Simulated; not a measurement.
**LaN in the zincblende structure**

Method: PBE, scalar-relativistic; no spin polarisation; PAW, 420 eV, Γ-centred 8×8×8 mesh, 0.05 eV Gaussian smearing. The datasets are the program's generated set soft_2.

```yaml
crystal:
  lattice:
    - [0.00000, 5.61292, 5.61292]
    - [2.80646, 0.00000, 2.80646]
    - [2.80646, 2.80646, 0.00000]
  atoms:
    - { symbol: La, position: [0.00000, 0.00000, 0.00000] }
    - { symbol: N, position: [0.12500, 0.25000, 0.25000] }
    - { symbol: La, position: [0.50000, 0.00000, 0.00000] }
    - { symbol: N, position: [0.62500, 0.25000, 0.25000] }
```

The start was a prototype's sites filled with these elements. The Crystallography Open Database lists the compound in space group Fm-3m (rock salt), so this is a trial structure.

The cell above (space group F-43m at a tolerance of 0.05 Å) comes from a relaxation within its symmetry on a finer mesh. All atoms were then moved at random (spread 0.10 Å) and the cell was relaxed without symmetry.

Task: Is the structure a local minimum under this test?

Result: It returns: the energy ends within 0.1 meV/atom of the undisturbed cell and space group F-43m is found again (tolerance 0.05 Å). The test covers only distortions that fit this cell.

(step (a selection, trial steps included), E − E(end) (meV/atom)): (1, 80.8), (2, 35.2), (3, 0.1), (4, 0.1), (5, 0.0), (6, 0.0)

For elements this heavy, spin–orbit coupling would shift levels and gaps; it isn't included here.

Wall-clock times with 4 atoms in the input, where recorded: PBE single point, 5 s; PBE cell relaxation, 2.7 min. They ran on 2 threads of Arm Neoverse V2. Launch command: `dft run input.yaml --threads 2 --pin off --max-ram 2662MiB --backend cpu --events-out ev --progress --plain --runs-dir out`. The times give a sense of scale, and aren't a controlled comparison. The hosts were shared, so the times are rough. The program was a development build.
